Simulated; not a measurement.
Level of theory: DFT PBE, scalar-relativistic, plane waves, PAW. All cells share a 420 eV cutoff and Γ-centred k meshes spaced at most about 0.3 Å⁻¹ (about 0.25 or finer for metals, 2π included). No spin polarisation.

Each guess is relaxed in cell and atoms at zero pressure, on a coarse mesh first where it starts far from rest and then on a converged one. The steps can't lower the symmetry of the start, but it can rise. Energies are static (0 K, no zero-point motion).

Two unrelaxed guesses for Be₄W₃S:

A.

```
Be W S
1.0
     4.87011    0.00000    0.00000
     0.00000    4.87011    0.00000
     0.00000    0.00000    4.87011
Be W S
4 3 1
Direct
  0.24285 0.75715 0.75715
  0.75715 0.75715 0.24285
  0.75715 0.24285 0.75715
  0.24285 0.24285 0.24285
  0.00000 0.00000 0.50000
  0.00000 0.50000 0.00000
  0.50000 0.00000 0.00000
  0.00000 0.00000 0.00000
```

B.

```
Be W S
1.0
    -3.09455    3.09455    3.09455
     3.09455   -3.09455    3.09455
     3.09455    3.09455   -3.09455
Be W S
4 3 1
Direct
  0.50000 0.50000 0.50000
  0.00000 0.00000 0.50000
  0.00000 0.50000 0.00000
  0.50000 0.00000 0.00000
  0.00000 0.50000 0.50000
  0.50000 0.00000 0.50000
  0.50000 0.50000 0.00000
  0.00000 0.00000 0.00000
```

Question: Which guess leads to the lower structure, and by how much?

Answer: B ends lower, by 0.33 eV/atom. A: P-43m at 14.4 Å³/atom → P-43m at 12.8 Å³/atom; B: Im-3m at 14.8 Å³/atom → Im-3m at 12.0 Å³/atom. Counting Be or W atoms around S (for each partner element, those within 1.25 times its shortest distance or 1.15 times the sum of covalent radii, where it is the nearest in units of that sum or under 1.3; a plus sign parts groups by distance over the sum of covalent radii), the end of A has S 6 and the end of B has S 6+8. End of A. Conventional cell: a = 4.680 Å. Be is surrounded by 3 Be at 2.04 Å, 3 W at 2.40 Å and 1 S at 2.80 Å; around W lie 2 S at 2.34 Å, 4 Be at 2.40 Å and 8 W at 3.31 Å; S is surrounded by 6 W at 2.34 Å and 4 Be at 2.80 Å. End of B. Conventional cell: a = 5.766 Å. Around Be lie 2 S at 2.50 Å, 6 W at 2.50 Å and 6 Be at 2.88 Å; around W lie 8 Be at 2.50 Å, 2 S at 2.88 Å and 4 W at 2.88 Å; S is surrounded by 8 Be at 2.50 Å and 6 W at 2.88 Å.

Ends held by symmetry can be saddle points. Even the lowest of the cells shown lies +0.43 eV/atom against the elements. These runs have no spin–orbit coupling, which can matter for W.

Some types were kept out of the candidates beforehand, so the set may lack a known form.
